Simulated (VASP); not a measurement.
# GaSb (F-43m) in VASP: further runs

Runs on GaSb. Level: LDA. Tasks: single point, relaxation of cell and atoms.

Everything below comes from runs of VASP 6.6.1. Logs are shortened: lines on timing, memory, paths and dates and some standing lists are left out, and cuts for length are marked.

**Experimental background.**

A printed reference work, data compilation reports, for a bulk crystal of GaSb at 4.2 K: band gap 0.811 eV (direct).

The results are compared with them further down.

### 1 The cell of the first run

Symmetry: F-43m, No. 216, cubic system. The conventional cell has a = 6.048 Å, b = 6.048 Å, c = 6.048 Å, α = 90.00°, β = 90.00°, γ = 90.00°. Within 3.5 Å of Ga (site symmetry -43m) lie 4 Sb at 2.62 Å. Within 3.5 Å of Sb (site symmetry -43m) lie 4 Ga at 2.62 Å.

### 2 Single point, LDA

INCAR reads:

```
  PREC = Accurate
  ENCUT = 500
  EDIFF = 1E-6
  ISMEAR = 0
  SIGMA = 0.05
  LREAL = False
  LASPH = True
  NELM = 120
  ALGO = Normal
  ISIF = 2
  LWAVE = False
  LCHARG = True
  LELF = True
  LVHAR = True
  NBANDS = 16
  GGA_COMPAT = False
```

KPOINTS reads:

```
regular mesh
0
Gamma
  10 10 10
```

POSCAR reads:

```
GaSb
1.0
    0.0000000000      3.0241437524      3.0241437524
    3.0241437524      0.0000000000      3.0241437524
    3.0241437524      3.0241437524      0.0000000000
Ga Sb
1 1
Direct
    0.0000000000      0.0000000000      0.0000000000
    0.2500000000      0.2500000000      0.2500000000
```

Potentials or basis: VASP PAW LDA potentials, release 64 (Ga_d, Sb).

On the command line:

```
> cat potpaw_LDA.64/Ga_d/POTCAR potpaw_LDA.64/Sb/POTCAR > POTCAR
> mpirun -np 1 vasp_std > vasp.out
```

OUTCAR:

```text
PREC = Accurate
   ENCUT = 500
   EDIFF = 1E-6
   ISMEAR = 0
   LREAL = False
   LASPH = True
   NELM = 120
   ISIF = 2

 ion  position               nearest neighbor table
   1  0.000  0.000  0.000-   2 2.62   2 2.62   2 2.62   2 2.62
   2  0.250  0.250  0.250-   1 2.62   1 2.62   1 2.62   1 2.62

  LATTYP: Found a face centered cubic cell.
 ALAT       =     6.0482875048

  Lattice vectors:

 A1 = (   0.0000000000,   3.0241437524,   3.0241437524)
 A2 = (   3.0241437524,   0.0000000000,   3.0241437524)
 A3 = (   3.0241437524,   3.0241437524,   0.0000000000)

Analysis of symmetry for initial positions (statically):
=====================================================================
 Subroutine PRICEL returns:
 Original cell was already a primitive cell.

 Routine SETGRP: Setting up the symmetry group for a
 face centered cubic supercell.

 Subroutine GETGRP returns: Found 24 space group operations
 (whereof 24 operations were pure point group operations)
 out of a pool of 48 trial point group operations.

The static configuration has the point symmetry T_d .

Analysis of symmetry for dynamics (positions and initial velocities):
=====================================================================
 Subroutine PRICEL returns:
 Original cell was already a primitive cell.

 Routine SETGRP: Setting up the symmetry group for a
 face centered cubic supercell.

 Subroutine GETGRP returns: Found 24 space group operations
 (whereof 24 operations were pure point group operations)
 out of a pool of 48 trial point group operations.

The dynamic configuration has the point symmetry T_d .

 Subroutine INISYM returns: Found 24 space group operations
 (whereof 24 operations are pure point group operations),
 and found     1 'primitive' translations

----------------------------------------------------------------------------------------

                                     Primitive cell

  volume of cell :      55.3143

  direct lattice vectors                    reciprocal lattice vectors
     0.000000000  3.024143752  3.024143752    -0.165336056  0.165336056  0.165336056
     3.024143752  0.000000000  3.024143752     0.165336056 -0.165336056  0.165336056
     3.024143752  3.024143752  0.000000000     0.165336056  0.165336056 -0.165336056

  length of vectors
     4.276785109  4.276785109  4.276785109     0.286370449  0.286370449  0.286370449

  position of ions in fractional coordinates (direct lattice)
     0.000000000  0.000000000  0.000000000
     0.250000000  0.250000000  0.250000000

  ion indices of the primitive-cell ions
   primitive index   ion index
                 1           1
                 2           2

----------------------------------------------------------------------------------------

 KPOINTS: regular mesh

Automatic generation of k-mesh.
 Grid dimensions read from file:
 generate k-points for:   10   10   10

 Generating k-lattice:

  Cartesian coordinates                     Fractional coordinates (reciprocal lattice)
    -0.016533606  0.016533606  0.016533606     0.100000000  0.000000000  0.000000000
     0.016533606 -0.016533606  0.016533606     0.000000000  0.100000000  0.000000000
     0.016533606  0.016533606 -0.016533606     0.000000000  0.000000000  0.100000000

  Length of vectors
     0.028637045  0.028637045  0.028637045

  Shift w.r.t. Gamma in fractional coordinates (k-lattice)
     0.000000000  0.000000000  0.000000000

 Subroutine IBZKPT returns following result:
 ===========================================

 Found     47 irreducible k-points:

 Following reciprocal coordinates:
            Coordinates               Weight
  0.000000  0.000000  0.000000      1.000000
  0.100000  0.000000  0.000000      8.000000
  0.200000  0.000000  0.000000      8.000000
  0.300000  0.000000  0.000000      8.000000
  0.400000  0.000000  0.000000      8.000000
  0.500000  0.000000  0.000000      4.000000
[... 16 lines left out ...]
  0.300000  0.300000  0.000000      6.000000
  0.400000  0.300000  0.000000     24.000000
 [... further k-points ...]
   k-points           NKPTS =     47   k-points in BZ     NKDIM =     47   number of bands    NBANDS=     16
   number of dos      NEDOS =    301   number of ions     NIONS =      2
   total plane-waves  NPLWV =  32768
   dimension x,y,z NGX =    32 NGY =   32 NGZ =   32
   dimension x,y,z NGXF=    64 NGYF=   64 NGZF=   64
   ions per type =               1   1
   NGX,Y,Z   is equivalent  to a cutoff of  12.44, 12.44, 12.44 a.u.
   NGXF,Y,Z  is equivalent  to a cutoff of  24.88, 24.88, 24.88 a.u.
 SYSTEM =  unknown system
   PREC   = accura    normal or accurate (medium, high low for compatibility)
   ISTART =      0    job   : 0-new  1-cont  2-samecut
   ICHARG =      2    charge: 1-file 2-atom 10-const
   ISPIN  =      1    spin polarized calculation?
   LNONCOLLINEAR =      F non collinear calculations
   LSORBIT =      F    spin-orbit coupling
   LASPH  =      T    aspherical Exc in radial PAW
   ENCUT  =  500.0 eV  36.75 Ry    6.06 a.u.   7.80  7.80  7.80*2*pi/ulx,y,z
   NELM   =    120;   NELMIN=  2; NELMDL= -5     # of ELM steps
   EDIFF  = 0.1E-05   stopping-criterion for ELM
   LREAL  =      F    real-space projection
   EDIFFG = 0.1E-04   stopping-criterion for IOM
   NSW    =      0    number of steps for IOM
   IBRION =     -1    ionic relax: 0-MD 1-quasi-New 2-CG
   NFREE  =      0    steps in history (QN), initial steepest desc. (CG)
   ISIF   =      2    stress and relaxation
   ISYM   =      2    0-nonsym 1-usesym 2-fastsym
   POTIM  = 0.5000    time-step for ionic-motion
   TEBEG  =    0.0;   TEEND  =   0.0 temperature during run
   PSTRESS=    0.0 pullay stress
   NELECT =      18.0000    total number of electrons
   NUPDOWN=      -1.0000    fix difference up-down
   EMIN   =  10.00;   EMAX   =-10.00  energy-range for DOS
   EFERMI =   0.00;   METHOD = LEGACY
   ISMEAR =     0;   SIGMA  =   0.05  broadening in eV -4-tet -1-fermi 0-gaus
   EFERMI_NEDOS =   21; number of points for ismear=-14 and -15
   IALGO  =     38    algorithm
   IMIX   =      4    mixing-type and parameters
     AMIX     =   0.40;   BMIX     =  1.00
     AMIX_MAG =   1.60;   BMIX_MAG =  1.00
  volume/ion in A,a.u.               =      27.66       186.64
  Fermi-wavevector in a.u.,A,eV,Ry     =   1.126038  2.127904 17.251680  1.267963
  Thomas-Fermi vector in A             =   2.262718
   LORBIT       =      0    0 simple, 1 ext, 2 COOP (PROOUT), +10 PAW based schemes
   GGA     = CA    functional components
   LHFCALC =     F    Hartree Fock is set to
   AEXX    =    0.0000 exact exchange contribution
   IVDW    =     0    specifies the selected vdW correction
   LEPSILON=     F    determine dielectric tensor
   LRPA    =     F    only Hartree local field effects (RPA)
 non-spin polarized calculation
 Gauss-broadening in eV      SIGMA  =   0.05
  energy-cutoff  :      500.00
  volume of cell :       55.31
 maximum number of plane-waves:      1422
   NGX = 15   NGY = 15   NGZ = 15

 number of electron      17.9999989 magnetization

 Free energy of the ion-electron system (eV)
  ---------------------------------------------------
  ext. energy  EPLUGINS =         0.00000000
  ---------------------------------------------------
  free energy    TOTEN  =        -8.67213596 eV

  energy without entropy =       -8.67211445  energy(sigma->0) =       -8.67212520

 E-fermi :   5.1095     XC(G=0):  -9.5454

 val. band max:        5.0394270577   @ k =   0.0000   0.0000   0.0000
 cond. band min:       5.1613205109   @ k =   0.0000   0.0000   0.0000
 fundamental gap:      0.1218934532
 Fermi energy:         5.1094837722

 k-point     1 :       0.0000    0.0000    0.0000
  band No.  band energies     occupation
      1     -10.1766      2.00000
      2     -10.1766      2.00000
      3     -10.1766      2.00000
      4     -10.1219      2.00000
      5     -10.1219      2.00000
      6      -6.7210      2.00000
[... 8 lines left out ...]
     15      13.6617      0.00000
     16      13.6617      0.00000

 k-point     2 :       0.1000    0.0000    0.0000
  band No.  band energies     occupation
      1     -10.1797      2.00000
      2     -10.1753      2.00000
      3     -10.1753      2.00000
      4     -10.1220      2.00000
      5     -10.1220      2.00000
      6      -6.6139      2.00000
[... 8 lines left out ...]
     15      12.9833      0.00000
     16      12.9833      0.00000

 k-point     3 :       0.2000    0.0000    0.0000
  band No.  band energies     occupation
      1     -10.1877      2.00000
      2     -10.1719      2.00000
      3     -10.1719      2.00000
      4     -10.1223      2.00000
      5     -10.1223      2.00000
      6      -6.3019      2.00000
[... 8 lines left out ...]
     15      12.5473      0.00000
     16      12.5473      0.00000

 k-point     4 :       0.3000    0.0000    0.0000
  band No.  band energies     occupation
      1     -10.1974      2.00000
      2     -10.1682      2.00000
      3     -10.1682      2.00000
      4     -10.1223      2.00000
      5     -10.1223      2.00000
      6      -5.8219      2.00000
[... 8 lines left out ...]
     15      12.8631      0.00000
     16      12.8631      0.00000

 k-point     5 :       0.4000    0.0000    0.0000
  band No.  band energies     occupation
      1     -10.2052      2.00000
      2     -10.1655      2.00000
      3     -10.1655      2.00000
      4     -10.1219      2.00000
      5     -10.1219      2.00000
      6      -5.2872      2.00000
[... 8 lines left out ...]
     15      13.8863      0.00000
     16      13.8863      0.00000

 k-point     6 :       0.5000    0.0000    0.0000
  band No.  band energies     occupation
      1     -10.2081      2.00000
      2     -10.1646      2.00000
      3     -10.1646      2.00000
      4     -10.1217      2.00000
      5     -10.1217      2.00000
      6      -5.0106      2.00000
[... 8 lines left out ...]
     15      14.9630      0.00000
     16      14.9630      0.00000

 k-point     7 :       0.1000    0.1000    0.0000
  band No.  band energies     occupation
      1     -10.1821      2.00000
      2     -10.1740      2.00000
      3     -10.1740      2.00000
      4     -10.1228      2.00000
      5     -10.1214      2.00000
      6      -6.5780      2.00000
[... 8 lines left out ...]
     15      12.1446      0.00000
     16      13.7886      0.00000

 k-point     8 :       0.2000    0.1000    0.0000
  band No.  band energies     occupation
      1     -10.1889      2.00000
      2     -10.1713      2.00000
      3     -10.1707      2.00000
      4     -10.1238      2.00000
      5     -10.1212      2.00000
      6      -6.3331      2.00000
[... 8 lines left out ...]
     15      12.4450      0.00000
     16      13.4472      0.00000

 k-point     9 :       0.3000    0.1000    0.0000
  band No.  band energies     occupation
      1     -10.1974      2.00000
      2     -10.1681      2.00000
      3     -10.1669      2.00000
      4     -10.1244      2.00000
      5     -10.1211      2.00000
      6      -5.9045      2.00000
[... 8 lines left out ...]
     15      12.9284      0.00000
     16      13.5404      0.00000
[... 172 lines left out ...]
 k-point    19 :       0.5000    0.2000    0.0000
  band No.  band energies     occupation
      1     -10.2130      2.00000
      2     -10.1609      2.00000
      3     -10.1588      2.00000
      4     -10.1264      2.00000
      5     -10.1207      2.00000
      6      -4.8105      2.00000
[... 8 lines left out ...]
     15      15.0325      0.00000
     16      15.0391      0.00000

 k-point    20 :      -0.4000    0.2000    0.0000
  band No.  band energies     occupation
      1     -10.2123      2.00000
      2     -10.1612      2.00000
      3     -10.1597      2.00000
      4     -10.1246      2.00000
      5     -10.1222      2.00000
      6      -4.7289      2.00000
[... 8 lines left out ...]
     15      13.4870      0.00000
     16      14.5504      0.00000

 k-point    21 :      -0.3000    0.2000    0.0000
  band No.  band energies     occupation
      1     -10.2080      2.00000
      2     -10.1626      2.00000
      3     -10.1625      2.00000
      4     -10.1237      2.00000
      5     -10.1229      2.00000
      6      -5.1331      2.00000
[... 8 lines left out ...]
     15      13.4820      0.00000
     16      15.0871      0.00000

 k-point    22 :      -0.2000    0.2000    0.0000
  band No.  band energies     occupation
      1     -10.2011      2.00000
      2     -10.1666      2.00000
      3     -10.1648      2.00000
      4     -10.1241      2.00000
      5     -10.1220      2.00000
      6      -5.6520      2.00000
[... 8 lines left out ...]
     15      13.8510      0.00000
     16      14.4101      0.00000

 k-point    23 :       0.3000    0.3000    0.0000
  band No.  band energies     occupation
      1     -10.2111      2.00000
      2     -10.1587      2.00000
      3     -10.1587      2.00000
      4     -10.1303      2.00000
      5     -10.1191      2.00000
      6      -5.4884      2.00000
[... 8 lines left out ...]
     15      14.8023      0.00000
     16      15.0602      0.00000

 k-point    24 :       0.4000    0.3000    0.0000
  band No.  band energies     occupation
      1     -10.2169      2.00000
      2     -10.1559      2.00000
      3     -10.1553      2.00000
      4     -10.1315      2.00000
      5     -10.1188      2.00000
      6      -5.0391      2.00000
[... 8 lines left out ...]
     15      15.3839      0.00000
     16      15.5141      0.00000

 [... further k-points ...]

------------------------ aborting loop because EDIFF is reached ----------------------------------------

  FORCE on cell =-STRESS in cart. coord.  units (eV):
  Direction    XX          YY          ZZ          XY          YZ          ZX
  --------------------------------------------------------------------------------------
  -------------------------------------------------------------------------------------
  Total        0.0649616      0.0649616      0.0649616      0.0000000      0.0000000      0.0000000
  in kB        1.8816116      1.8816116      1.8816116      0.0000000      0.0000000      0.0000000
  external PRESSURE =       1.8816116 kB  Pullay stress =       0.0000000 kB

 VOLUME and BASIS-vectors are now :
 -----------------------------------------------------------------------------
  energy-cutoff  :      500.00
  volume of cell :       55.31
      direct lattice vectors                 reciprocal lattice vectors
     0.000000000  3.024143752  3.024143752    -0.165336056  0.165336056  0.165336056
     3.024143752  0.000000000  3.024143752     0.165336056 -0.165336056  0.165336056
     3.024143752  3.024143752  0.000000000     0.165336056  0.165336056 -0.165336056

 POSITION                                       TOTAL-FORCE (eV/Angst)
 -----------------------------------------------------------------------------------
      0.00000      0.00000      0.00000         0.000000      0.000000     -0.000000
      1.51207      1.51207      1.51207        -0.000000     -0.000000      0.000000
 -----------------------------------------------------------------------------------
    total drift:                                0.000000      0.000000      0.000000

  FREE ENERGIE OF THE ION-ELECTRON SYSTEM (eV)
  ---------------------------------------------------
  free  energy   TOTEN  =        -8.6721359578 eV

  energy  without entropy=       -8.6721144455  energy(sigma->0) =       -8.67212520
```

It took 37 s on 1 thread of Intel Xeon (Emerald Rapids), shared host; peak memory 0.18 GiB.

What came out:

```
Free energy            : -8.6721 eV
Pressure               : 0.2 GPa
Band gap on the k mesh : 0.12 eV
```

Levels at points of the mesh, in eV from the valence-band top:
```
           k point  band 6  band 7  band 8  band 9  band 10  band 11  band 12  band 13
(0.00, 0.00, 0.00)  -11.76    0.00    0.00    0.00     0.12     2.74     2.74     2.74
(0.50, 0.00, 0.00)  -10.05   -6.58   -1.21   -1.21     0.37     3.71     3.71     6.29
(0.50, 0.50, 0.00)   -9.17   -7.01   -2.70   -2.70     0.79     1.10     8.80     8.80
```

Caveat: semilocal functionals underestimate gaps, and a narrow one can read as zero; spin-orbit coupling is left out, which moves the levels of the heavy elements.

### 3 Relaxation of cell and atoms, LDA

This run uses another cell than the first one, of 28.62 Å³/atom.

INCAR reads:

```
PREC = Accurate
ENCUT = 500
EDIFF = 1E-7
ISMEAR = 0
SIGMA = 0.05
LREAL = False
LASPH = True
NELM = 120
ALGO = Normal
ISIF = 3
LWAVE = False
LCHARG = False
IBRION = 2
NSW = 80
EDIFFG = -0.001
GGA_COMPAT = False
NELMIN = 4
```

KPOINTS reads:

```
Automatic mesh
0
Gamma
  10 10 10
```

POSCAR reads:

```
GaSb
1.0
    0.0000000000      3.0590000000      3.0590000000
    3.0590000000      0.0000000000      3.0590000000
    3.0590000000      3.0590000000      0.0000000000
Ga Sb
1 1
Direct
    0.0000000000      0.0000000000      0.0000000000
    0.2500000000      0.2500000000      0.2500000000
```

Potentials or basis: VASP PAW LDA potentials, release 64 (Ga_d, Sb).

On the command line:

```
> cat potpaw_LDA.64/Ga_d/POTCAR potpaw_LDA.64/Sb/POTCAR > POTCAR
> mpirun -np 1 vasp_std > vasp.out
```

Run time: 64 s. Hardware: 1 thread of Intel Xeon (Emerald Rapids), shared host; peak memory 0.19 GiB.

It converged, with:

```yaml
Free_energy: -8.6723 eV
Relaxed_volume: 27.76 Å³/atom
Relaxed_cell: a = 4.282 Å, b = 4.282 Å, c = 4.282 Å, α = 60.00°, β = 60.00°, γ = 60.00°
Space_group_after_relaxing_to_0.1_Å: F-43m (No. 216)
Energy_gained_by_relaxing: 4.3 meV/atom
Ionic_steps: 7
Pressure_after_relaxing: 0.0 GPa
Band_gap_on_the_k_mesh: 0.10 eV
```

Step by step:
| step | energy change (eV) | largest force (eV/Å) | pressure (GPa) | volume (Å³) |
| --- | --- | --- | --- | --- |
| 1 | 0.0000 | 0.0000 | -1.58 | 57.25 |
| 2 | -0.0076 | 0.0000 | 0.60 | 54.94 |
| 3 | -0.0086 | 0.0000 | -0.01 | 55.53 |
| 4 | -0.0086 | 0.0000 | 0.02 | 55.50 |
| 5 | -0.0086 | 0.0000 | -0.02 | 55.52 |
| 6 | -0.0086 | 0.0000 | 0.01 | 55.52 |
| 7 | -0.0086 | 0.0000 | 0.00 | 55.52 |

Final structure:
```cif
data_structure
_symmetry_space_group_name_H-M 'P 1'
_symmetry_Int_Tables_number 1
_cell_length_a 4.2821
_cell_length_b 4.2821
_cell_length_c 4.2821
_cell_angle_alpha 60.000
_cell_angle_beta 60.000
_cell_angle_gamma 60.000
_cell_volume 55.52
loop_
_atom_site_label
_atom_site_type_symbol
_atom_site_fract_x
_atom_site_fract_y
_atom_site_fract_z
_atom_site_occupancy
Ga1 Ga 0.00000 0.00000 0.00000 1
Sb1 Sb 0.25000 0.25000 0.25000 1
```

Levels at points of the mesh, in eV from the valence-band top:
```tsv
k point	band 6	band 7	band 8	band 9	band 10	band 11	band 12	band 13
(0.00, 0.00, 0.00)	-11.73	0.00	0.00	0.00	0.10	2.74	2.74	2.74
(0.50, 0.00, 0.00)	-10.03	-6.56	-1.20	-1.20	0.36	3.71	3.71	6.29
(0.50, 0.50, 0.00)	-9.16	-6.99	-2.68	-2.68	0.80	1.11	8.78	8.78
```

Caveat: semilocal functionals underestimate gaps, and a narrow one can read as zero; spin-orbit coupling is left out, which moves the levels of the heavy elements. Zero-point motion and thermal expansion aren't in these numbers.

### 4 Comparison with measurements

Step 2. Measured gap of GaSb: 0.811 eV (direct; 4.2 K; a printed reference work, data compilation). This calculation gives 0.12 eV (-0.69 eV). Spin-orbit coupling on Ga, Sb is left out. The value is that of LDA on a finite k mesh, which can miss the band edges, without temperature or zero-point motion. Semilocal functionals fall short of measured gaps as a rule.
